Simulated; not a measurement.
## Y, bcc: geometry optimisation

Method: DFT, BLYP, plane waves (420 eV) with PAW, scalar-relativistic. (PAW data from PBE, frozen cores regenerated.)

k-point mesh 11×11×11, Fermi-Dirac smearing 0.1 eV, no spin polarisation. Cell and atoms relax.

Starting structure:

```
CELL_PARAMETERS angstrom
-2.02086 2.02086 2.02086
2.02086 -2.02086 2.02086
2.02086 2.02086 -2.02086
ATOMIC_POSITIONS crystal
Y 0.00000 0.00000 0.00000
```

What cell does the relaxation end in?

Im-3m with a = 4.078 Å; 33.90 Å³ per atom against 33.01 at the start (2.7 %).

How much energy does the relaxation gain?

2.8 meV per atom.

Path of the relaxation (the plane waves are chosen anew near the end, which can shift the energy a little):

```tsv
step	E − E(final) (meV/atom)	V (Å³/atom)	P (GPa)	max force (eV/Å)
0	2.84	33.012	1.04	0.000
1	0.06	33.806	0.11	0.000
2	0.03	33.903	0.00	0.000
3	0.00	33.903	0.00	0.000
```

Timing: the BLYP relaxation behind this took 2.1 s (wall time) on 2 threads of Arm Neoverse V1. Launch command: `dft run input.yaml --threads 2 --pin off --max-ram 5120MiB --backend cpu --events-out ev --progress --plain --runs-dir out`. The host was shared, and the program was a development build.
